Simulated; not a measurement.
Computed with an electronic-structure code, DFT PBE, scalar-relativistic, plane waves, PAW. Settings: cutoff 420 eV, Γ-centred meshes spaced at most about 0.3 Å⁻¹, and about 0.25 Å⁻¹ or finer for metals (2π included), Gaussian smearing. No spin polarisation in the final relaxations.

All energies are static (0 K, no zero-point motion).

Two forms of KBe4I were relaxed alike.

A.

Space group P6/mmm (No. 191). a = 4.917 Å, b = 4.917 Å, c = 5.816 Å, α = 90.00°, β = 90.00°, γ = 120.00°
```json
{"atom": "K", "site": "1b", "symmetry": "6/mmm", "x": "0.0000", "y": "0.0000", "z": "0.5000"}
{"atom": "Be", "site": "2d", "symmetry": "-6m2", "x": "0.3333", "y": "0.6667", "z": "0.5000"}
{"atom": "Be", "site": "2c", "symmetry": "-6m2", "x": "0.3333", "y": "0.6667", "z": "0.0000"}
{"atom": "I", "site": "1a", "symmetry": "6/mmm", "x": "0.0000", "y": "0.0000", "z": "0.0000"}
```

B.

Space group F-43m (No. 216). a = 7.694 Å, b = 7.694 Å, c = 7.694 Å, α = 90.00°, β = 90.00°, γ = 90.00°
```tsv
atom	site	symmetry	x	y	z
K	4a	-43m	0.0000	0.0000	0.0000
Be	16e	.3m	0.3533	0.1467	0.1467
I	4d	-43m	0.2500	0.2500	0.7500
```

Task: Which would you expect to be lower, and how large is the difference?

Result: B is lower, by 0.36 eV/atom. A has space group P6/mmm (No. 191), 20.3 Å³/atom and no gap on its mesh; B has space group F-43m (No. 216), 19.0 Å³/atom and no gap. The shortest distance is 2.84 Å (Be–I, K–Be and Be–Be) in A and 2.25 Å (Be–Be) in B. The denser one is the lower, and pressure would at first widen the difference. Even the lower one lies +1.02 eV/atom against the reference forms of the elements (uncorrected), so neither is stable at this level. In A, K is surrounded by 6 Be at 2.84 Å and 2 I at 2.91 Å; around Be on its first site lie 3 K at 2.84 Å and 5 Be at 2.84–2.91 Å; around I lie 6 Be at 2.84 Å and 2 K at 2.91 Å; 1 more site not described. In B, K has 12 Be at 3.15 Å and 4 I at 3.33 Å; Be is surrounded by 3 Be at 2.25 Å, 3 K at 3.15 Å, 3 Be at 3.19 Å and 3 I at 3.25 Å; I is surrounded by 12 Be at 3.25 Å and 4 K at 3.33 Å. Both come from invented guesses. A third cell relaxed alike, in Pmn2_1, lies 0.80 eV/atom below the lower of the two.

These runs have no spin–orbit coupling, which can matter for I. Cells relaxed within their symmetry can be saddle points.

Run times: 3 of the runs behind this (PBE cell relaxation; inputs of 6 to 12 atoms) needed 4.9 s to 6.4 min of wall time each, on one thread of AMD EPYC 9R45 (Zen 5). Launch command: `dft run input.yaml --threads 1 --pin off --max-ram 2560MiB --backend cpu --events-out ev --progress --plain --runs-dir out`. The hosts were shared with other jobs. The program was a development build.
